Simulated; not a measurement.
# BN: the crystal squeezed far

How does BN (zincblende type) answer strong compression? Methods of the runs shown: PAW. Its runs: cell relaxed at zero pressure (PAW); volume scaled by 1 (PAW); volume scaled by 0.94 (PAW); volume scaled by 0.88 (PAW); volume scaled by 0.8 (PAW); volume scaled by 0.72 (PAW); volume scaled by 0.64 (PAW); volume scaled by 0.55 (PAW and PAW (source dft)).

Program: an electronic-structure code. Level of theory: DFT LDA, with the methods named in each step. These are calculated values, not measurements.

### Step 1. The structure to begin with

It takes space group F-43m (No. 216, cubic). The conventional cell has a = 4.309 Å, b = 4.309 Å, c = 4.309 Å, α = 90.00°, β = 90.00°, γ = 90.00°. B (site symmetry -43m) is surrounded by 4 N at 1.87 Å. N (site symmetry -43m) is surrounded by 4 B at 1.87 Å.

Coordinates:

```
B N
1.0
     0.00000    2.15443    2.15443
     2.15443    0.00000    2.15443
     2.15443    2.15443    0.00000
B N
1 1
Direct
  0.00000 0.00000 0.00000
  0.25000 0.25000 0.25000
```

Whether this phase is the stable one at these pressures isn't tested.

Atoms are numbered in the order of the input: B1, N2.

### Step 2. Cell relaxed at zero pressure, PAW

The input, input.yaml:

```yaml
crystal:
  lattice:
    - [0.0, 2.15443469, 2.15443469]
    - [2.15443469, 0.0, 2.15443469]
    - [2.15443469, 2.15443469, 0.0]
  atoms:
    - { symbol: B, position: [0.0, 0.0, 0.0] }
    - { symbol: "N", position: [0.25, 0.25, 0.25] }
kpoints:
  mp_grid: { grid: [15, 15, 15] }
scf:
  occupations: { method: fermi_dirac, width: 0.1 }
hamiltonian:
  xc: lda
  pseudopotentials: { kind: paw }
output:
  forces: true
  stress: true
  write_density: true
  write_potential: true
  elf: true
  volumetric_format: npy
relax:
  f_tol: 0.005
  max_steps: 40
  cell: {}
```

Run with:

```bash
> dft run input.yaml --threads 1 --pin off --max-ram 2048MiB --backend cpu --events-out ev --progress --plain --runs-dir out
```

Log (excerpt; [...] marks lines left out):

```text
[...]
Pseudopotentials: kind: paw
Pseudopotential: B, paw, valence charge 3, recommended cutoff 420 eV (normal)
Pseudopotential: N, paw, valence charge 5, recommended cutoff 420 eV (normal)
Functional definition: SPW92
[...]
Crystal: 2 atoms, lattice volume = 20.000 Å³
Basis set: ecut = 420 eV, 387 PW (Γ)
Bands: 8, of which v1, the nominal top of the filled ones, is band 4 counted from 1 (3 counted from 0)
Symmetry: 24 space group operations
Space group: F-43m (ITA 216), of the structure as read, at distance tolerance 2.7e-5 Å
k-points: 120 of 3375 (time reversal used)
[...]
SCF iter   1: F=—  HF=-523.244759 eV  |F-HF|=—  |Δ(HF+E_count)|=         —  Δρ=6.95e-3  dr2=1.03e-2  ethr=1.77e-3  ⟨swp⟩=4.2  Hψ=5948  notcnv=0
[...]
relax step   1: F+E_penalty+E_count = -523.24198172 eV  Δ(F+E_penalty+E_count) = +0.000e0 eV  max|allowed force component| = 5.089e-16 eV/Å  Δτ_max = 0.0000 Å  P = -77.164 GPa  Ω = 20.000 Å³  (6 SCF iters, accepted)
[...]
relax step   4: F+E_penalty+E_count = -526.39634117 eV  Δ(F+E_penalty+E_count) = -6.889e-1 eV  max|allowed force component| = 2.035e-16 eV/Å  Δτ_max = 0.0000 Å  P = -25.754 GPa  Ω = 12.391 Å³  energy of the carried Pulay correction = +4.148e-2 eV  (6 SCF iters, dr2 threshold 2.00e-7 eV, accepted)
[...]
relax step   5: F+E_penalty+E_count = -526.47750202 eV  Δ(F+E_penalty+E_count) = -8.116e-2 eV  max|allowed force component| = 1.989e-16 eV/Å  Δτ_max = 0.0000 Å  P = -0.176 GPa  Ω = 11.514 Å³  energy of the carried Pulay correction = +4.755e-2 eV  (6 SCF iters, dr2 threshold 2.00e-7 eV, accepted)
[...]
SCF iter   1: F=—  HF=-526.477541 eV  |F-HF|=—  |Δ(HF+E_count)|=         —  Δρ=1.16e-4  dr2=1.33e-6  ethr=1.68e-8  ⟨swp⟩=1.0  Hψ=6623  notcnv=0
```

### Step 3. More of the same log: cell relaxed at zero pressure

Output, continued (excerpt; [...] marks lines left out):

```text
[...]
SCF iter   2: F=—  HF=-526.477541 eV  |F-HF|=—  |Δ(HF+E_count)|=   4.66e-7  Δρ=4.22e-5  dr2=1.51e-7  ethr=1.66e-8  ⟨swp⟩=2.5  Hψ=1464  notcnv=0
[...]
relax step   6: F+E_penalty+E_count = -526.47754075 eV  Δ(F+E_penalty+E_count) = -3.873e-5 eV  max|allowed force component| = 7.633e-17 eV/Å  Δτ_max = 0.0000 Å  P = -0.002 GPa  Ω = 11.509 Å³  energy of the carried Pulay correction = +4.758e-2 eV  (3 SCF iters, dr2 threshold 7.72e-8 eV, accepted)
[...]
relax step   9: F+E_penalty+E_count = -526.46889446 eV  Δ(F+E_penalty+E_count) = +1.162e-5 eV  max|allowed force component| = 3.053e-16 eV/Å  Δτ_max = 0.0000 Å  P = -0.000 GPa  Ω = 11.477 Å³  energy of the carried Pulay correction = +2.710e-4 eV  (3 SCF iters, dr2 threshold 6.43e-9 eV, accepted)
[...]
--- Stress (GPa, compression-positive) ---
       -0.033120      -0.000000      -0.000000
       -0.000000      -0.033120      -0.000000
       -0.000000      -0.000000      -0.033120
  P = ⅓ Tr σ = -0.0331 GPa (-0.331 kbar)
--- Band table (eV; the first three rows and the last of 120) ---
  k-point 0: bands = ["-9.0139", "11.3920", "11.3920", "11.3920", "20.2214", "20.2214", "20.2214", "22.2672"]
[...]
--- Relaxed structure (8 steps of the walk, 8 accepted, 2 SCFs on fresh bases) ---
  F+E_penalty+E_count = -526.46866549 eV   max|allowed force component| = 3.423e-16 eV/Å   (the final SCF, on the basis selected at the relaxed cell)
  cell:  # Å, volume = 11.4766 Å³
    - [1.5108361415802119e-33, 1.7903078711740492, 1.7903078711740492]
    - [1.7903078711740492, -1.2683228274622542e-32, 1.7903078711740492]
    - [1.7903078711740492, 1.7903078711740492, -8.601357130867526e-33]
  atoms:
    - { symbol: B, position: [4.7024836841478e-34, -4.6093651953527944e-34, -5.149452430363829e-34] }
    - { symbol: N, position: [0.25, 0.25, 0.25] }
```

It took 27 s on 1 thread of AMD EPYC (Zen 3), shared host; peak memory 0.34 GiB.

The steps of the relaxation:

```
step  energy from step 1 (eV/cell)  largest force component (eV/Å)  pressure (GPa)  volume (Å³)
   1                        0.0000                          0.0000          -77.16        20.00
   2                       -1.3512                          0.0000          -75.42        17.22
   3                       -2.4655                          0.0000          -62.05        14.70
   4                       -3.1544                          0.0000          -25.75        12.39
   5                       -3.2355                          0.0000           -0.18        11.51
   6                       -3.2356                          0.0000            0.00        11.51
   7                       -3.2265                          0.0000           -1.16        11.51
   8                       -3.2269                          0.0000            0.05        11.48
   9                       -3.2269                          0.0000            0.00        11.48
  10                       -3.2267                          0.0000           -0.03        11.48
```

Step 1 is the start. Steps 7, 10 repeat the geometry before on a plane-wave basis chosen anew for that cell, so the energy can jump there without any move; the table keeps such jumps.

| input's cell | before | after | change |
| --- | --- | --- | --- |
| a (Å) | 3.047 | 2.532 | -16.9 % |
| b (Å) | 3.047 | 2.532 | -16.9 % |
| c (Å) | 3.047 | 2.532 | -16.9 % |
| volume (Å³/atom) | 10.00 | 5.74 | -42.6 % |

Read from it: pressure -0.03 GPa; gap on the k mesh 4.45 eV (an odd mesh misses the zone boundary).

### Step 4. Volume scaled by 1, PAW

The input, input.yaml:

```yaml
crystal:
  lattice:
    - [0.0, 1.7903078712, 1.7903078712]
    - [1.7903078712, 0.0, 1.7903078712]
    - [1.7903078712, 1.7903078712, 0.0]
  atoms:
    - { symbol: B, position: [0.0, 0.0, 0.0] }
    - { symbol: "N", position: [0.25, 0.25, 0.25] }
kpoints:
  mp_grid: { grid: [15, 15, 15] }
  band_path:
    path:
      - [0.0, 0.0, 0.0]
      - [-0.5, -0.5, 0.0]
      - [-0.375, -0.375, 0.25]
      - [-0.375, 0.0, 0.375]
      - [0.0, 0.0, 0.0]
      - [0.0, 0.0, 0.5]
      - [-0.5, -0.25, 0.25]
      - [-0.5, -0.5, 0.0]
    npoints: 8
scf:
  occupations: { method: fermi_dirac, width: 0.1 }
hamiltonian:
  xc: lda
  pseudopotentials: { kind: paw }
output:
  forces: true
  stress: true
  eigenvalues: true
  populations: true
  dos: { projected: true, de: 0.2, e_range: [-14, 8] }
  write_density: true
  write_potential: true
  elf: true
  volumetric_format: npy
```

Run with:

```bash
> dft run input.yaml --threads 1 --pin off --max-ram 2048MiB --backend cpu --events-out ev --progress --plain --runs-dir out
```

Log:

```text
Engine: dft
[... 4 set-up lines as earlier in the session ...]
  exchange = slater_x
  correlation = pw_c
Crystal: 2 atoms, lattice volume = 11.477 Å³
Basis set: ecut = 420 eV, 229 PW (Γ)
Bands: 8, of which v1, the nominal top of the filled ones, is band 4 counted from 1 (3 counted from 0)
[... 1 set-up line as earlier in the session ...]
Space group: F-43m (ITA 216), of the structure as read, at distance tolerance 2.3e-5 Å
k-points: 120 of 3375 (time reversal used)
Non-local potential: B, projectors of the file, l = 0: 2, l = 1: 2, l = 2: 1
Non-local potential: N, projectors of the file, l = 0: 2, l = 1: 2, l = 2: 1
PAW form: soft (Blöchl's): semilocal exchange-correlation on the pseudo side does not see the compensation charge
PAW frozen core: B, regenerated for the run's functional, and the local potential with it (the file was generated under x = pbe(κ = 0.804, μ = 0.2195149727645171), c = pbe(β = 0.06672455060314922))
PAW frozen core: N, regenerated for the run's functional, and the local potential with it (the file was generated under x = pbe(κ = 0.804, μ = 0.2195149727645171), c = pbe(β = 0.06672455060314922))
PAW one-centre angular grid: B, 110 points (default); XC on 64 Gauss nodes
PAW one-centre angular grid: N, 110 points (default); XC on 64 Gauss nodes
Initial density: superposition of atomic densities (neutral atoms: chi_scale 0, normalization atom), corrected by the library's trained network
Initial wavefunctions: pseudopotential atomic-orbital guess
Functional: x = slater, c = lda
SCF iter   1: F=—  HF=-526.470305 eV  |F-HF|=—  |Δ(HF+E_count)|=         —  Δρ=7.93e-3  dr2=5.29e-3  ethr=1.77e-3  ⟨swp⟩=4.3  Hψ=6077  notcnv=0
preconditioner: auto → none  [insulator: Δε(μ)=4.388 eV  Ē_g=20.228 eV  σ=0.100 eV  W_gap=1.00  n_scr=0 (ndim 8)  ℏωp=31.0 eV  f_vac=0.000  D(μ)=0.00/eV (n_scr^D=0)  ε∞_Penn≈3.3]
SCF iter   2: F=—  HF=-526.468829 eV  |F-HF|=—  |Δ(HF+E_count)|=   1.48e-3  Δρ=3.29e-3  dr2=4.56e-4  ethr=6.62e-5  ⟨swp⟩=1.2  Hψ=1967  notcnv=0
SCF iter   3: F=—  HF=-526.468688 eV  |F-HF|=—  |Δ(HF+E_count)|=   1.41e-4  Δρ=1.39e-3  dr2=7.17e-5  ethr=5.70e-6  ⟨swp⟩=2.1  Hψ=1411  notcnv=0
SCF iter   4: F=—  HF=-526.468666 eV  |F-HF|=—  |Δ(HF+E_count)|=   2.13e-5  Δρ=2.90e-4  dr2=3.06e-6  ethr=8.96e-7  ⟨swp⟩=1.0  Hψ=960  notcnv=0
iter 5 did not close the SCF: its close was put off for the readings that it lacked (scf_convergence_deferred on its scf_iter line)
SCF iter   5: F=-526.468665 eV  HF=-526.468665 eV  |F-HF|=7.13e-9  |Δ(HF+E_count)|=   8.00e-7  Δρ=2.64e-5  dr2=2.93e-8  ethr=3.82e-8  ⟨swp⟩=1.1  Hψ=1003  notcnv=0
SCF iter   6: F=-526.468665 eV  HF=-526.468665 eV  |F-HF|=2.27e-13  |Δ(HF+E_count)|=   4.04e-9  Δρ=1.52e-6  dr2=5.58e-11  ethr=3.66e-10  ⟨swp⟩=5.1  Hψ=4632  notcnv=0
SCF 1 converged in 6 iterations: F = -526.468665 eV  dr2 = 5.58e-11
NSCF: frozen V_eff on 57 k-points
SCF converged after 6 iterations
Free energy (F): -526.468665 eV
Harris-Foulkes:  -526.468665 eV  (|F-HF|=2.27e-13)
Internal energy: -526.468665 eV  (E = F + TS)
E sigma→0 (E₀):  -526.468665 eV
Fermi energy:    13.648091 eV
--- Per-component energies (eV) ---
  E_band       = 27.364977
  E_kinetic    = 186.867538
  E_local      = -173.762221  (includes V_loc(G=0)·N_el)
  E_nonlocal   = 58.775961
  E_hartree    = 47.870329
  E_xc         = -92.987140
  E_vxc        = -116.098252  (∫ρ·V_xc dr)
  E_paw        = -191.532932  (= ΣΔE_a)
  E_vpaw       = -24.158788  (= ΣTr[D̂ρ^β])
  E_aug_tail   = 0.000098  (compensation charges beyond the density's cutoff)
  E_ewald      = -361.826178
  E_core_change = 0.125878  (= ΣΔE_core)
  E_smearing   = -0.000000  (= −TS)
  E_closure    = 0.000000  (closes the sum)
  Σ components = -526.468665   (vs F -526.468665, Δ=0.00e0)
--- Forces (eV/Å), atoms counted from 1 ---
  atom   1  B      0.00000000    -0.00000000     0.00000000
  atom   2  N     -0.00000000    -0.00000000     0.00000000
  max |Σ_I F_I| component: 5.92e-16 eV/Å
--- Stress (GPa, compression-positive) ---
       -0.033142      -0.000000      -0.000000
       -0.000000      -0.033142       0.000000
       -0.000000       0.000000      -0.033142
  P = ⅓ Tr σ = -0.0331 GPa (-0.331 kbar)
--- Band table (eV; the first three rows and the last of 120) ---
  k-point 0: bands = ["-9.0139", "11.3920", "11.3920", "11.3920", "20.2214", "20.2214", "20.2214", "22.2672"]
  k-point 1: bands = ["-8.9027", "10.7827", "11.2673", "11.2673", "20.4048", "20.4063", "20.4063", "22.6033"]
  k-point 2: bands = ["-8.5715", "9.2713", "10.9480", "10.9480", "20.7440", "20.8763", "20.8763", "23.4846"]
  k-point 119: bands = ["-2.8757", "3.6236", "3.9045", "5.1586", "20.7981", "24.7138", "26.0242", "26.7934"]
--- Löwdin populations: 2 sites ---
  site symbol       q [e]
     0      B      2.7139
     1      N      5.2588
  spilling = 0.003413 (of n_electrons = 8.000000)
```

Wall time 3.6 s (1 thread of AMD EPYC (Zen 3), shared host); peak memory 0.29 GiB.

Read from it: pressure -0.03 GPa; gap 4.39 eV, indirect from Γ to X.

At the corners of the path (eV, zero at the valence-band top):

```
point  band 1  band 2  band 3  band 4  band 5  band 6  band 7
    Γ  -20.41    0.00    0.00    0.00    8.83    8.83    8.83
    X  -14.57   -9.07   -5.07   -5.07    4.39    9.33   18.13
    U  -14.46   -8.23   -7.96   -4.22    6.89   13.04   15.98
    K  -14.46   -8.23   -7.96   -4.22    6.89   13.04   15.98
    Γ  -20.41    0.00    0.00    0.00    8.83    8.83    8.83
    L  -15.99  -10.98   -2.01   -2.01   10.58   10.74   10.74
    W  -14.22   -7.63   -7.24   -6.77    9.56   13.56   14.43
    X  -14.57   -9.07   -5.07   -5.07    4.39    9.33   18.13
```

States per cell in windows of 1 eV (zero at the valence-band top; grid of 0.20 eV, so sharp peaks spill over the borders):

```
from  to  total  N 2p  B 2p  B 2s  N 2s
 -10  -9   0.32  0.19  0.08  0.04  0.01
  -9  -8   0.75  0.47  0.14  0.11  0.03
  -8  -7   0.41  0.25  0.08  0.04  0.03
  -7  -6   0.54  0.34  0.12  0.05  0.03
  -6  -5   0.70  0.45  0.18  0.04  0.02
  -5  -4   0.88  0.58  0.24  0.03  0.02
  -4  -3   0.83  0.58  0.22  0.02  0.01
  -3  -2   0.80  0.58  0.19  0.01  0.01
  -2  -1   0.46  0.36  0.09  0.01  0.00
  -1   0   0.18  0.15  0.03  0.00  0.00
   0   1   0.00  0.00  0.00  0.00  0.00
   1   2   0.00  0.00  0.00  0.00  0.00
   2   3   0.00  0.00  0.00  0.00  0.00
   3   4   0.00  0.00  0.00  0.00  0.00
   4   5   0.01  0.00  0.01  0.00  0.00
   5   6   0.09  0.00  0.05  0.00  0.03
   6   7   0.17  0.02  0.09  0.01  0.04
   7   8   0.29  0.04  0.15  0.01  0.06
```

The fields are shown in the conventional cell of this run's space group, carried over from its grid by interpolation.

Density in a lattice plane of the grid's cell (edges 3.58 and 3.58 Å, at 0.000 of the third edge), which holds B.

Values in e/Å³, 12 rows by 12 columns:
```
0.55 0.70 0.68 0.46 0.27 0.16 0.13 0.16 0.27 0.46 0.68 0.70
0.66 0.68 0.66 0.54 0.39 0.27 0.22 0.27 0.39 0.54 0.66 0.68
0.41 0.46 0.54 0.59 0.54 0.46 0.41 0.46 0.54 0.59 0.54 0.46
0.22 0.27 0.39 0.54 0.66 0.68 0.66 0.68 0.66 0.54 0.39 0.27
0.13 0.16 0.27 0.46 0.68 0.70 0.55 0.70 0.68 0.46 0.27 0.16
0.10 0.13 0.22 0.41 0.66 0.55 0.22 0.55 0.66 0.41 0.22 0.13
0.13 0.16 0.27 0.46 0.68 0.70 0.55 0.70 0.68 0.46 0.27 0.16
0.22 0.27 0.39 0.54 0.66 0.68 0.66 0.68 0.66 0.54 0.39 0.27
0.41 0.46 0.54 0.59 0.54 0.46 0.41 0.46 0.54 0.59 0.54 0.46
0.66 0.68 0.66 0.54 0.39 0.27 0.22 0.27 0.39 0.54 0.66 0.68
0.55 0.70 0.68 0.46 0.27 0.16 0.13 0.16 0.27 0.46 0.68 0.70
0.22 0.55 0.66 0.41 0.22 0.13 0.10 0.13 0.22 0.41 0.66 0.55
```
Columns run along the first of these edges and rows up along the second, over one cell in 12 and 12 even steps from the bottom left corner. Atoms in the plane (fractional): B at (0.00, 0.00), B at (0.50, 0.50).

ELF in the same plane.

Ten even steps from ' ' (0.00) to '@' (0.67):
```
    ::==****++--::..          ..::--++****==::  
..::++##%%%%**++--::..      ..::--++**%%%%##++::
==++##@@@@@@%%**++--::......::--++**%%@@@@@@##++
++**##@@@@@@@@%%##++==--::--==++##%%@@@@@@@@##**
====**##%%@@@@@@%%##**======**##%%@@@@@@%%##**==
::--==++##%%@@@@@@@@##**++**##@@@@@@@@%%##++==--
....::--++**%%@@@@@@##++==++##@@@@@@%%**++--::..
    ..::--++**%%%%##++::..--++##%%%%**++--::..  
      ..::--++****==::      ::==****++--::..    
        ..::==++++::..      ..::++++==::..      
      ..::--++****==::      ::==****++--::..    
    ..::--++**%%%%##++::..::++##%%%%**++--::..  
....::--++**%%@@@@@@##++==++##@@@@@@%%**++--::..
::--==++##%%@@@@@@@@##**++**##@@@@@@@@%%##++==--
====**##%%@@@@@@%%##**======**##%%@@@@@@%%##**==
++**##@@@@@@@@%%##++==--::--==++##%%@@@@@@@@##**
==++##@@@@@@%%**++--::......::--++**%%@@@@@@##++
..--++##%%%%**++--::..      ..::--++**%%%%##++::
    ::==****++--::..          ..::--++****==::  
    ..::++++==::..              ..::==++++::..  
```
Columns run along the first of these edges and rows up along the second, over one cell in 24 and 20 even steps from the bottom left corner. Atoms in the plane (fractional): B at (0.00, 0.00), B at (0.50, 0.50).

Both are smooth fields of the valence electrons: close to the nuclei they are not physical.

Outside the cores ELF peaks at 0.92 on the B–N line, 0.7 Å from B.

### Step 5. Volume scaled by 0.94, PAW

input.yaml, as its differences from that of step 4:

```diff
@@ -2,5 +2,5 @@
   lattice:
-    - [0.0, 1.7903078712, 1.7903078712]
-    - [1.7903078712, 0.0, 1.7903078712]
-    - [1.7903078712, 1.7903078712, 0.0]
+    - [0.0, 1.7537607209, 1.7537607209]
+    - [1.7537607209, 0.0, 1.7537607209]
+    - [1.7537607209, 1.7537607209, 0.0]
   atoms:
@@ -32,5 +32 @@
   dos: { projected: true, de: 0.2, e_range: [-14, 8] }
-  write_density: true
-  write_potential: true
-  elf: true
-  volumetric_format: npy
```

Run with:

```bash
> dft run input.yaml --threads 1 --pin off --max-ram 2048MiB --backend cpu --events-out ev --progress --plain --runs-dir out
```

Log (excerpt; [...] marks lines left out):

```text
[...]
[... 4 set-up lines as earlier in the session ...]
[...]
Crystal: 2 atoms, lattice volume = 10.788 Å³
Basis set: ecut = 420 eV, 181 PW (Γ)
Bands: 8, of which v1, the nominal top of the filled ones, is band 4 counted from 1 (3 counted from 0)
[... 1 set-up line as earlier in the session ...]
Space group: F-43m (ITA 216), of the structure as read, at distance tolerance 2.2e-5 Å
k-points: 120 of 3375 (time reversal used)
[...]
SCF iter   1: F=—  HF=-526.414326 eV  |F-HF|=—  |Δ(HF+E_count)|=         —  Δρ=1.02e-2  dr2=8.27e-3  ethr=1.77e-3  ⟨swp⟩=4.2  Hψ=6108  notcnv=0
[...]
SCF iter   6: F=-526.411707 eV  HF=-526.411707 eV  |F-HF|=2.03e-11  |Δ(HF+E_count)|=  5.33e-10  Δρ=1.12e-6  dr2=2.64e-11  ethr=3.36e-11  ⟨swp⟩=1.2  Hψ=3167  notcnv=0
[...]
NSCF: frozen V_eff on 57 k-points
SCF converged after 6 iterations
Free energy (F): -526.411707 eV
[...]
E sigma→0 (E₀):  -526.411707 eV
Fermi energy:    14.728775 eV
[...]
--- Forces (eV/Å), atoms counted from 1 ---
  atom   1  B      0.00000000    -0.00000000     0.00000000
  atom   2  N     -0.00000000    -0.00000000    -0.00000000
[...]
--- Stress (GPa, compression-positive) ---
       27.798819       0.000000      -0.000000
        0.000000      27.798819       0.000000
       -0.000000       0.000000      27.798819
  P = ⅓ Tr σ = 27.7988 GPa (277.988 kbar)
--- Band table (eV; the first three rows and the last of 120) ---
  k-point 0: bands = ["-8.7024", "12.4379", "12.4379", "12.4379", "21.5607", "21.5607", "21.5607", "24.3483"]
[...]
--- Löwdin populations: 2 sites ---
  site symbol       q [e]
     0      B      2.7200
     1      N      5.2525
  spilling = 0.003434 (of n_electrons = 8.000000)
```

It took 3.6 s on 1 thread of AMD EPYC (Zen 3), shared host; peak memory 0.29 GiB.

This run gives: pressure 27.80 GPa; gap 4.46 eV, indirect from Γ to X.

### Step 6. Volume scaled by 0.88, PAW

The input, input.yaml:

```yaml
crystal:
  lattice:
    - [0.0, 1.7156233368, 1.7156233368]
    - [1.7156233368, 0.0, 1.7156233368]
    - [1.7156233368, 1.7156233368, 0.0]
  atoms:
    - { symbol: B, position: [0.0, 0.0, 0.0] }
    - { symbol: "N", position: [0.25, 0.25, 0.25] }
kpoints:
  mp_grid: { grid: [15, 15, 15] }
scf:
  occupations: { method: fermi_dirac, width: 0.1 }
hamiltonian:
  xc: lda
  pseudopotentials: { kind: paw }
output:
  forces: true
  stress: true
  eigenvalues: true
  populations: true
```

Run with:

```bash
> dft run input.yaml --threads 1 --pin off --max-ram 2048MiB --backend cpu --events-out ev --progress --plain --runs-dir out
```

Log (excerpt; [...] marks lines left out):

```text
[...]
[... 4 set-up lines as earlier in the session ...]
[...]
Crystal: 2 atoms, lattice volume = 10.099 Å³
Basis set: ecut = 420 eV, 181 PW (Γ)
Bands: 8, of which v1, the nominal top of the filled ones, is band 4 counted from 1 (3 counted from 0)
[... 2 set-up lines as earlier in the session ...]
k-points: 120 of 3375 (time reversal used)
[...]
SCF iter   1: F=—  HF=-526.221114 eV  |F-HF|=—  |Δ(HF+E_count)|=         —  Δρ=1.38e-2  dr2=1.37e-2  ethr=1.77e-3  ⟨swp⟩=4.1  Hψ=6121  notcnv=0
[...]
SCF iter   6: F=-526.216654 eV  HF=-526.216654 eV  |F-HF|=1.38e-11  |Δ(HF+E_count)|=  6.82e-12  Δρ=1.11e-6  dr2=5.07e-11  ethr=2.08e-11  ⟨swp⟩=1.2  Hψ=3111  notcnv=0
[...]
SCF converged after 6 iterations
Free energy (F): -526.216654 eV
[...]
E sigma→0 (E₀):  -526.216654 eV
Fermi energy:    15.939215 eV
[...]
--- Forces (eV/Å), atoms counted from 1 ---
  atom   1  B      0.00000000    -0.00000000    -0.00000000
  atom   2  N     -0.00000000    -0.00000000     0.00000000
[...]
--- Stress (GPa, compression-positive) ---
       64.719826       0.000000      -0.000000
       -0.000000      64.719826       0.000000
       -0.000000       0.000000      64.719826
  P = ⅓ Tr σ = 64.7198 GPa (647.198 kbar)
--- Band table (eV; the first three rows and the last of 120) ---
  k-point 0: bands = ["-8.3472", "13.6105", "13.6105", "13.6105", "23.0497", "23.0497", "23.0497", "26.6709"]
[...]
--- Löwdin populations: 2 sites ---
  site symbol       q [e]
     0      B      2.7266
     1      N      5.2458
  spilling = 0.003452 (of n_electrons = 8.000000)
```

Run time: 3 s. Hardware: 1 thread of AMD EPYC (Zen 3), shared host; peak memory 0.29 GiB.

In short: pressure 64.72 GPa; gap on the k mesh 4.60 eV (an odd mesh misses the zone boundary).

(Continued in part 2 of 2.)
